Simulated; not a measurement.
These are results of an electronic-structure code, DFT PBE, scalar-relativistic, plane waves, PAW, not measurements. All cells share a 420 eV cutoff and Γ-centred k meshes spaced at most about 0.3 Å⁻¹ (about 0.25 or finer for metals, 2π included). Spin is collinear in cells that carry moments; the others ran without spin or lost their moments.

All energies are static (0 K, no zero-point motion).

**Question.** Order these relaxed structures of Ni2TeO2 by energy, lowest first, with the energy over the lowest of them.
A.
(parallel moments up to 0.4 μB)
```
CELL_PARAMETERS angstrom
-1.84761 1.84761 6.13682
1.84761 -1.84761 6.13682
1.84761 1.84761 -6.13682
ATOMIC_POSITIONS crystal
Ni 0.20725 0.20725 0.00000
Ni 0.79275 0.79275 0.00000
Te 0.00000 0.00000 0.00000
O 0.75000 0.25000 0.50000
O 0.25000 0.75000 0.50000
```

B.
(parallel moments up to 0.6 μB, with smaller opposite ones on Ni)
```
CELL_PARAMETERS angstrom
3.08701 0.00000 0.00000
-1.54351 2.67343 0.00000
0.00000 0.00000 7.87145
ATOMIC_POSITIONS crystal
Ni 0.00000 0.00000 0.10357
Te 0.00000 0.00000 0.64254
Ni 0.33333 0.66667 0.41133
O 0.33333 0.66667 0.00080
O 0.66667 0.33333 0.25176
```

C.
(no moments)
```
CELL_PARAMETERS angstrom
-1.74277 1.78670 5.55187
1.74277 -1.78670 5.55187
1.74277 1.78670 -5.55187
ATOMIC_POSITIONS crystal
Ni 0.82720 0.32720 0.50000
Ni 0.17280 0.67280 0.50000
Te 0.00000 0.00000 0.00000
O 0.28932 0.28932 0.00000
O 0.71068 0.71068 0.00000
```

**Answer.** C (0 meV/atom), A (50 meV/atom), B (171 meV/atom). Forms: C Immm; A I4/mmm; B P3m1. Counting O or Te atoms around Ni (for each partner element, those within 1.25 times its shortest distance or 1.15 times the sum of covalent radii, where it is the nearest in units of that sum or under 1.3; a plus sign parts groups by distance over the sum of covalent radii; a slash parts the counts of unlike sites): C has Ni 4+2; A has Ni 5; B has Ni 3+3/6. All come from invented guesses.

Weakly bound directions are ill-defined at this level, which has no dispersion term (P3m1), and this can change margins and order among such cells. Spin–orbit coupling, which can matter for Te, is left out. A magnetic state wasn't ruled out in cells without spin, among them Immm. No Hubbard U is applied to the 3d shell of Ni. The magnetic state reached may not be the lowest. Cells relaxed within their symmetry can be saddle points. Some types were kept out of the candidates beforehand, so the set may lack a known form.
